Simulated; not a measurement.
What strain does to LiLaO₂ (ordering on rocksalt)

LiLaO₂ as one 4-atom ordering (R-3m) on the rocksalt lattice, relaxed with r2SCAN. The symmetry is R-3m (No. 166, trigonal); a = 3.631 Å, c = 15.116 Å in the conventional setting, 14.38 Å³ an atom. Around Li lie 6 O at 2.46 Å; around La lie 6 O at 2.43 Å; around O lie 3 La at 2.43 Å and 3 Li at 2.46 Å.

The axes x, y and z are those of this cell:
```
Li La O
1.0
     1.81552    1.04819    5.03883
    -1.81552    1.04819    5.03883
     0.00000   -2.09638    5.03883
Li La O
1 1 2
Direct
  0.00000 0.00000 0.00000
  0.50000 0.50000 0.50000
  0.24764 0.24764 0.24764
  0.75236 0.75236 0.75236
```

Unstrained: PBE gives an indirect gap of 4.045 eV, from L to F; the least direct gap is 4.372 eV at k = (1/4, -3/8, -3/8). With r2SCAN the valence top lies at L and the conduction bottom at F, 4.485 eV higher; the smallest vertical gap, at k = (1/4, -3/8, -3/8), is 4.838 eV. The HSE06 gap is indirect, 5.384 eV (L to F), below the direct gap of 5.812 eV at k = (1/4, -3/8, -3/8). Meshes: PBE 8×8×8, r2SCAN 8×8×8, HSE06 6×6×6. Strains are changes of length per length, and xy shears are angles. After each strain the atoms were relaxed again with r2SCAN in this cell and within any symmetry left, so distortions that break it or need a larger cell weren't tested; points keep the names that they have in the unstrained zone. (Calculated; spin-unpolarised; the phase may be known or hypothetical.)

Changes of the least gap in eV (an overlap counts as a negative gap):
```json
{"strain": "uniaxial +1.5 % along x", "volume change (%)": "+1.5", "space group": "C2/m", "PBE": "+0.078", "r2SCAN": "+0.081", "HSE06": "+0.081", "energy rise, r2SCAN (meV/atom)": "1.7"}
{"strain": "xy shear, engineering strain (angle) -1.0 %", "volume change (%)": "0.0", "space group": "P-1", "PBE": "-0.024", "r2SCAN": "-0.025", "HSE06": "-0.026", "energy rise, r2SCAN (meV/atom)": "0.2"}
{"strain": "isotropic -4.0 % on every length", "volume change (%)": "-11.5", "space group": "R-3m", "PBE": "-0.706", "r2SCAN": "-0.724", "HSE06": "-0.743", "energy rise, r2SCAN (meV/atom)": "57.8"}
```

Uniaxial +1.5 % along x, other directions held. HSE06: the gap goes from 5.384 to 5.465 eV (+0.081 eV). Stress change with r2SCAN, compression positive: xx -2.59, yy -1.20, zz -0.51, yz +0.60 GPa.

Xy shear, engineering strain (angle) -1.0 %. HSE06: the gap goes from 5.384 to 5.358 eV (-0.026 eV). Stress change with r2SCAN, compression positive: xx +0.01, yy +0.02, zz +0.02, xy +0.46, xz -0.39 GPa.

Isotropic -4.0 % on every length. HSE06: the gap goes from 5.384 to 4.641 eV (-0.743 eV). Stress change with r2SCAN, compression positive: xx +14.55, yy +14.55, zz +7.74 GPa. For HSE06, dE_g/d ln V = 6.1 eV over this step.

Spin-orbit coupling is left out.

Where an edge lies off the special points, it is a point of the mesh or the k point where a search put PBE's edge or least direct gap, reused for the other functionals, whose own edges may lie a little apart.

Coordinates of k points refer to the reciprocal vectors of the primitive cell of the runs.

Wall time of the runs with 4 atoms in the input: PBE single point (4 runs), 1.4 to 4.2 s each; r2SCAN single point (4 runs), 3 to 11 s each; HSE06 single point (4 runs), 97 s to 2.7 min each. They ran on 4 threads of Arm Neoverse V1. Launch command: `dft run input.yaml --threads 4 --pin off --max-ram 4608MiB --backend cpu --events-out ev --progress --plain --runs-dir out`. Each time covers all that its run computed. The hosts were shared, and the program was a development build.
